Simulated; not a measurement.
Computed with DFT PBE, scalar-relativistic, plane waves, PAW. All cells share a 420 eV cutoff and Γ-centred k meshes spaced at most about 0.3 Å⁻¹ (about 0.25 or finer for metals, 2π included). No spin polarisation.

All energies are static (0 K, no zero-point motion).

Two relaxed structures of Ge5Pd:

A.

```
Ge Pd
1.0
     4.86219    0.00000    0.00000
    -2.43110    4.21078    0.00000
     0.00000    0.00000    5.32240
Ge Pd
5 1
Direct
  0.33333 0.66667 0.50000
  0.66667 0.33333 0.50000
  0.33333 0.66667 0.00000
  0.66667 0.33333 0.00000
  0.00000 0.00000 0.50000
  0.00000 0.00000 0.00000
```

B.

```
Ge Pd
1.0
     3.02354    0.00000    0.00000
    -1.51177    2.61847    0.00000
     0.00000    0.00000   13.99457
Ge Pd
5 1
Direct
  0.66667 0.33333 0.85422
  0.00000 0.00000 0.67679
  0.66667 0.33333 0.50000
  0.00000 0.00000 0.32321
  0.66667 0.33333 0.14578
  0.00000 0.00000 0.00000
```

Task: Which is lower in energy, and by how much?

Result: A is lower, by 66 meV/atom. A has space group P6/mmm (No. 191), 18.2 Å³/atom and no gap on its mesh; B has Ge and Pd ordered on hcp sites, space group P-6m2 (No. 187), 18.5 Å³/atom and no gap. Counting Ge atoms around Pd (those within 1.25 times the shortest such distance or 1.15 times the sum of covalent radii), A has Pd 8 and B has Pd 6. Even the lower one lies +0.08 eV/atom against the reference forms of the elements (uncorrected), so neither is stable at this level. Both come from invented guesses.

Cells relaxed within their symmetry can be saddle points.
